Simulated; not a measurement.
PtRh:

```
Rh Pt
1.0
     0.00000    2.43486    2.43486
     2.43486    0.00000    2.43486
     2.43486    2.43486    0.00000
Rh Pt
1 1
Direct
  0.50000 0.50000 0.50000
  0.00000 0.00000 0.00000
```

The cell was built by a generator and needn't be a form met in nature.

```yaml
Program: an electronic-structure code
Task: relaxation of cell and atoms
Functional: BLYP
Dispersion: D3(BJ)
Potentials_or_basis: built-in PAW
Cutoff: "420 eV (not typed: the program's choice for these potentials)"
k_mesh: 9 × 9 × 9
Occupations: fermi-dirac, width 0.05 eV
Spin: no spin polarisation
```

At the start: volume 14.44 Å³/atom.

Problem. How do energy, volume and symmetry change on relaxing?

Solution. It ends after 7 steps and the volume is 17.00 Å³/atom (+17.8 %); space group Fm-3m (No. 225, to 0.05 Å).

The path:
```
step  energy change (eV)  largest force (eV/Å)  volume (Å³)
   1              0.0000                0.0000        28.87
   2             -0.6388                0.0000        33.30
   3             -0.6466                0.0000        33.80
   4             -0.6471                0.0000        33.98
   5             -0.6508                0.0000        33.98
   6             -0.6508                0.0000        34.01
   7             -0.6508                0.0000        34.01
```

Final structure:
```
Rh Pt
1.0
     0.00000    2.57145    2.57145
     2.57145    0.00000    2.57145
     2.57145    2.57145    0.00000
Rh Pt
1 1
Direct
  0.50000 0.50000 0.50000
  0.00000 0.00000 0.00000
```

Caveat: the volume moved by over 15 %; the plane-wave basis is chosen anew once the cell has moved, so the energies of steps on either side of that aren't comparable; pairwise dispersion overbinds metals, which lowers pressure and volume; the PAW data sets come from PBE, with cores solved anew for the run's functional, which leaves a small shift of forces and pressure.

Timing: the BLYP+D3(BJ) cell relaxation behind this (2 atoms in its input) took 3.9 s on 2 threads of Intel Xeon 6975P-C (Granite Rapids), with a peak memory of 0.36 GiB. Command: `dft run input.yaml --threads 2 --pin off --max-ram 5632MiB --backend cpu --events-out ev --progress --plain --runs-dir out`. The host was shared with other jobs. The program was a development build.
